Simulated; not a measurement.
An input:

```yaml
crystal:
  lattice:
    - [14.0, 0.0, 0.0]
    - [0.0, 14.4, 0.0]
    - [0.0, 0.0, 14.8]
  atoms:
    - { symbol: Ag, position: [0.5, 0.5, 0.5], spin: 1.0 }
  symmetry: { detect: false, time_reversal: true }
hamiltonian:
  xc: lda
  pseudopotentials:
    kind: paw
    paw:
      Ag: "pseudopotentials/Ag.paw"
basis:
  ecutwfc: 420
  fft_grid_basis: typed
kpoints:
  mp_grid: { grid: [1, 1, 1], shift: [0, 0, 0] }
magnetization:
  spin_polarized: true
scf:
  occupations: { method: fermi_dirac, width: 0.01 }
```

Output

```
Warning: the record states the generating functional pbe (its physics header spells it `PBE`), which answers neither for hamiltonian.xc's functional nor for the lda family's — results may be inconsistent (PPs are generated against a specific XC)
Engine: dft, aarch64-unknown-linux-gnu
Pseudopotentials: kind: paw
Pseudopotential: Ag, paw, valence charge 19, recommended cutoff 420 eV (normal) 
Functional definition: SPW92
  exchange = slater_x
  correlation = pw_c
Crystal: 1 atoms, lattice volume = 2983.680 Å³
Basis set: ecut = 420 eV, 58327 PW (Γ)
Bands: 14, of which v1, the nominal top of the filled ones, is band 10 counted from 1 (9 counted from 0)
Symmetry: 1 space group operations
k-points: 1
Non-local potential: Ag, projectors of the file, l = 0: 3, l = 1: 2, l = 2: 2, l = 3: 1
PAW form: soft (Blöchl's): semilocal exchange-correlation on the pseudo side does not see the compensation charge
PAW frozen core: Ag, regenerated for the run's functional, and the local potential with it (the file was generated under x = pbe(κ = 0.804, μ = 0.2195149727645171), c = pbe(β = 0.06672455060314922))
PAW one-centre angular grid: Ag, 590 points (default); XC on 64 Gauss nodes
Initial density: superposition of atomic densities (neutral atoms: chi_scale 0, normalization atom)
Starting moments: Σ|m| = 1 μB on 1 of 1 site
Initial wavefunctions: pseudopotential atomic-orbital guess
Functional: x = slater, c = lda
iter 1 solved again at ethr=4.41e-5 eV; its pass at ethr=3.10e-3 eV (dr2=8.38e-3 eV) is discarded
SCF iter   1: F=—  HF=-7454.292706 eV  |F-HF|=—  |Δ(HF+E_count)|=         —  Δρ=5.02e-3 (↑5.02e-3 ↓4.49e-3)  dr2=9.16e-3  dr2_m=6.17e-1  M=1.000 μB ∫|m|=1.000 μB  β_m=0.30  ethr=4.41e-5  ⟨swp⟩=3.0  Hψ=244  notcnv=0
spin=Collinear: Resta preconditioning applied to the charge; magnetization (m = ρ↑ − ρ↓) channel mixes plain (no charge-response kernel on spin).
SCF iter   2: F=—  HF=-7454.394644 eV  |F-HF|=—  |Δ(HF+E_count)|=   1.02e-1  Δρ=3.55e-3 (↑3.55e-3 ↓3.46e-3)  dr2=1.07e-3  dr2_m=3.35e-1  M=1.000 μB ∫|m|=1.000 μB  β_m=1.00  ethr=4.41e-5  ⟨swp⟩=2.0  Hψ=45  notcnv=0
spin-set hold released at iteration 2 (site moments show no strong build): the magnetisation degrees of freedom join the quasi-Newton model from the next iteration; the mixer history was kept
SCF iter   3: F=—  HF=-7454.477562 eV  |F-HF|=—  |Δ(HF+E_count)|=   8.29e-2  Δρ=3.56e-4 (↑3.36e-4 ↓3.56e-4)  dr2=3.58e-4  dr2_m=3.05e-3  M=1.000 μB ∫|m|=1.011 μB  β_m=0.30  ethr=5.64e-6  ⟨swp⟩=5.0  Hψ=76  notcnv=0
SCF iter   4: F=—  HF=-7454.516360 eV  |F-HF|=—  |Δ(HF+E_count)|=   3.88e-2  Δρ=8.47e-5 (↑8.47e-5 ↓8.30e-5)  dr2=3.20e-4  dr2_m=1.12e-4  M=1.000 μB ∫|m|=1.036 μB  β_m=0.35  ethr=1.88e-6  ⟨swp⟩=5.0  Hψ=89  notcnv=0
SCF iter   5: F=—  HF=-7454.519013 eV  |F-HF|=—  |Δ(HF+E_count)|=   2.65e-3  Δρ=5.04e-5 (↑5.04e-5 ↓4.23e-5)  dr2=9.40e-6  dr2_m=4.80e-5  M=1.000 μB ∫|m|=1.042 μB  β_m=0.67  ethr=1.69e-6  ⟨swp⟩=3.0  Hψ=56  notcnv=0
SCF iter   6: F=—  HF=-7454.519117 eV  |F-HF|=—  |Δ(HF+E_count)|=   1.05e-4  Δρ=1.87e-5 (↑1.63e-5 ↓1.87e-5)  dr2=1.04e-5  dr2_m=5.59e-6  M=1.000 μB ∫|m|=1.042 μB  β_m=0.75  ethr=4.95e-8  ⟨swp⟩=4.5  Hψ=62  notcnv=0
SCF iter   7: F=—  HF=-7454.519120 eV  |F-HF|=—  |Δ(HF+E_count)|=   2.69e-6  Δρ=8.59e-7 (↑6.52e-7 ↓8.59e-7)  dr2=2.28e-8  dr2_m=5.70e-9  M=1.000 μB ∫|m|=1.042 μB  β_m=0.88  ethr=5.26e-10  ⟨swp⟩=2.0  Hψ=99  notcnv=0
iter 8 did not close the SCF: its close was put off for the exchange–correlation potential of the local minority spin (scf_convergence_deferred on its scf_iter line)
SCF iter   8: F=-7454.519120 eV  HF=-7454.519120 eV  |F-HF|=8.91e-11  |Δ(HF+E_count)|=   3.67e-9  Δρ=7.93e-8 (↑7.09e-8 ↓7.93e-8)  dr2=2.27e-10  dr2_m=6.85e-11  M=1.000 μB ∫|m|=1.042 μB  β_m=0.92  ethr=1.20e-10  ⟨swp⟩=2.0  Hψ=55  notcnv=0
SCF iter   9: F=-7454.519119 eV  HF=-7454.519119 eV  |F-HF|=8.19e-12  |Δ(HF+E_count)|=   9.26e-7  Δρ=1.54e-8 (↑7.10e-9 ↓1.54e-8)  dr2=1.62e-11  dr2_m=6.23e-13  M=1.000 μB ∫|m|=1.042 μB  ethr=1.19e-12  ⟨swp⟩=1.0  Hψ=82  notcnv=0
SCF 1 converged in 9 iterations: F = -7454.519119 eV  dr2 = 1.62e-11
iteration 9: the least curvature of the free energy that was read at this close is 0.804 (0.934 in the run's own bands): not negative
SCF converged after 9 iterations
Magnetization: 1.0000 μB (10.0000 up, 9.0000 down)
Absolute magnetization: 1.0422 μB (∫|ρ↑−ρ↓|, with the PAW one-centre terms)
Spin contamination: 0.0009 ħ² per cell (⟨S²⟩ above its minimum at these occupations)
Per-site moments (μB) at R_I (Å): [(0.9999671571563725, 5.775)]
Free energy (F): -7454.519119 eV
Harris-Foulkes:  -7454.519119 eV  (|F-HF|=8.19e-12)
Internal energy: -7454.519119 eV  (E = F + TS)
E sigma→0 (E₀):  -7454.519119 eV
Fermi energy:    -4.525721 eV
--- Per-component energies (eV) ---
  E_band       = -620.381516
  E_kinetic    = 529.082055
  E_local      = -6627.102170  (includes V_loc(G=0)·N_el)
  E_nonlocal   = 89.952342
  E_hartree    = 3018.188539
  E_xc         = -179.264827
  E_vxc        = -228.862734  (∫ρ·V_xc dr)
  E_paw        = -3774.250573  (= ΣΔE_a)
  E_vpaw       = -419.828699  (= ΣTr[D̂ρ^β])
  E_aug_tail   = 0.000260  (compensation charges beyond the density's cutoff)
  E_ewald      = -511.849552
  E_core_change = 0.724807  (= ΣΔE_core)
  E_smearing   = -0.000000  (= −TS)
  E_closure    = 0.000000  (closes the sum)
  Σ components = -7454.519119   (vs F -7454.519119, Δ=0.00e0)
--- Band table (eV) ---
  k-point 0 ↑: bands = ["-94.8913", "-58.4883", "-58.4883", "-58.4883", "-7.5820", "-7.5820", "-7.5820", "-7.5820", "-7.5820", "-4.8517", "-0.8957", "-0.8946", "-0.8932", "-0.0014"]
  k-point 0 ↓: bands = ["-94.8830", "-58.4644", "-58.4644", "-58.4644", "-7.3975", "-7.3975", "-7.3975", "-7.3975", "-7.3975", "-4.1997", "-0.4336", "-0.4309", "-0.4276", "0.0258"]
```

Launched by

```sh
dft run input.yaml --threads 4 --pin off --max-ram 8192MiB --backend cpu --events-out ev --progress --plain --runs-dir out
```

On 4 threads of Arm Neoverse V1 (shared host) this took about 8.5 s of wall time and 30 s of CPU time, with 1.5 GiB at the peak.
